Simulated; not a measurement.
# Polymorphs of VMoS₄

Level of theory: DFT PBE, scalar-relativistic, plane waves, PAW. All cells share a 420 eV cutoff and Γ-centred k meshes spaced at most about 0.3 Å⁻¹ (about 0.25 or finer for metals, 2π included). Spin is collinear in cells that carry moments; the others ran without spin or lost their moments.

The zero of energy is the elements' standard structures at the same level; no fitted shifts are applied.

Temperature and zero-point effects are left out. The comparison covers the computed candidates alone. For metals, differences of a few meV/atom aren't resolved. Weakly bound directions are ill-defined at this level, which has no dispersion term (P-6m2 at 20.6 Å³/atom, P-6m2 at 20.9 Å³/atom, P-6m2 at 21.7 Å³/atom, P-3m1, Cmmm and others), and this can change margins and order among such cells. In P-6m2 at 21.7 Å³/atom, P4/mmm an odd number of electrons in the primitive cell allows no gap without spin; a larger cell or a magnetic state could open one. No Hubbard U is applied to the 3d shell of V. The reference form of S is held partly by dispersion forces, which this level lacks. The magnetic state reached may not be the lowest.

Invented guesses were relaxed alike, and ends that match in structure, energy and magnetic state were merged. ΔE counts from the first row. Coordination counts S atoms around Mo and V (those within 1.25 times the shortest such distance or 1.15 times the sum of covalent radii, 1.27 where that leaves under three). The ends were matched against large subsets of the Crystallography Open Database and the Materials Project, so a missing match doesn't prove that a structure is unreported.

| # | reached from | type and space group | atoms | Å³/atom | coordination | ΔE (meV/atom) | gap on mesh (eV) | moments | in databases |
| --- | --- | --- | --- | --- | --- | --- | --- | --- | --- |
| 1 | V and Mo ordered on 2H molybdenite sites | P-6m2 (No. 187) | 6 | 20.6 | V 6, Mo 6 | 0 | 0.00 | parallel, 0.8 μB | no match |
| 2 | V/Mo ordered on a cell of MoS2 | P-6m2 (No. 187) | 6 | 20.9 | V 6, Mo 6 | 0 | 0.00 | parallel, 0.8 μB | no match |
| 3 | V/Mo ordered on a cell of MoS2 | P-6m2 (No. 187) | 6 | 21.7 | V 6, Mo 6 | 8 | 0.00 | none | no match |
| 4 | V and Mo ordered on cadmium iodide sites | P-3m1 (No. 164) | 6 | 19.9 | V 6, Mo 6 | 148 | 0.00 | none | no match |
| 5 | DyYC4 type (Cmmm) | Cmmm (No. 65) | 6 | 18.9 | V 8, Mo 8 | 379 | 0.00 | parallel, 0.5 μB | no match |
| 6 | Hf4AgPd type (P4/mmm) | P4/mmm (No. 123) | 6 | 18.7 | V 8, Mo 8 | 382 | 0.00 | none | no match |
| 7 | TmInCo4 type (F-43m) | F-43m (No. 216) | 6 | 15.4 | V 12, Mo 12 | 2087 | 0.00 | opposed, unequal moments (V +2.3, Mo -1.3 μB) | no match |

The first two are tied within the noise. The first: Space group P-6m2 (No. 187), hexagonal, a = 3.184 Å, c = 14.083 Å. V is surrounded by 6 S at 2.36 Å; Mo is surrounded by 6 S at 2.41 Å; S on its first site has 3 Mo at 2.41 Å; S on its second site has 3 V at 2.36 Å. Its energy over the elements is −0.89 eV/atom. Whether it is stable depends on the other phases of the system, which aren't compared here. An observed structure of this formula, if there is one, may be missing.

```cif
data_structure
_symmetry_space_group_name_H-M 'P-6m2'
_symmetry_Int_Tables_number 187
_cell_length_a 3.1835
_cell_length_b 3.1835
_cell_length_c 14.0830
_cell_angle_alpha 90.000
_cell_angle_beta 90.000
_cell_angle_gamma 120.000
_cell_volume 123.61
loop_
_atom_site_label
_atom_site_type_symbol
_atom_site_symmetry_multiplicity
_atom_site_Wyckoff_symbol
_atom_site_fract_x
_atom_site_fract_y
_atom_site_fract_z
_atom_site_occupancy
V1 V 1 e 0.66667 0.33333 0.00000 1
Mo1 Mo 1 d 0.33333 0.66667 0.50000 1
S1 S 2 i 0.66667 0.33333 0.38905 1
S2 S 2 h 0.33333 0.66667 0.10564 1
```

The second: Space group P-6m2 (No. 187), hexagonal, a = 3.184 Å, c = 14.306 Å. V has 6 S at 2.36 Å; around Mo lie 6 S at 2.41 Å; S on its first site has 3 V at 2.36 Å; around S on its second site lie 3 Mo at 2.41 Å. Counting S atoms around Mo and V, the first and the second both have V 6, Mo 6. Cells relaxed within their symmetry can be saddle points.

```cif
data_structure
_symmetry_space_group_name_H-M 'P-6m2'
_symmetry_Int_Tables_number 187
_cell_length_a 3.1835
_cell_length_b 3.1835
_cell_length_c 14.3057
_cell_angle_alpha 90.000
_cell_angle_beta 90.000
_cell_angle_gamma 120.000
_cell_volume 125.56
loop_
_atom_site_label
_atom_site_type_symbol
_atom_site_symmetry_multiplicity
_atom_site_Wyckoff_symbol
_atom_site_fract_x
_atom_site_fract_y
_atom_site_fract_z
_atom_site_occupancy
V1 V 1 a 0.00000 0.00000 0.00000 1
Mo1 Mo 1 b 0.00000 0.00000 0.50000 1
S1 S 2 h 0.33333 0.66667 0.10397 1
S2 S 2 i 0.66667 0.33333 0.39078 1
```

Some types were kept out of the candidates beforehand, so the set may lack a known form.
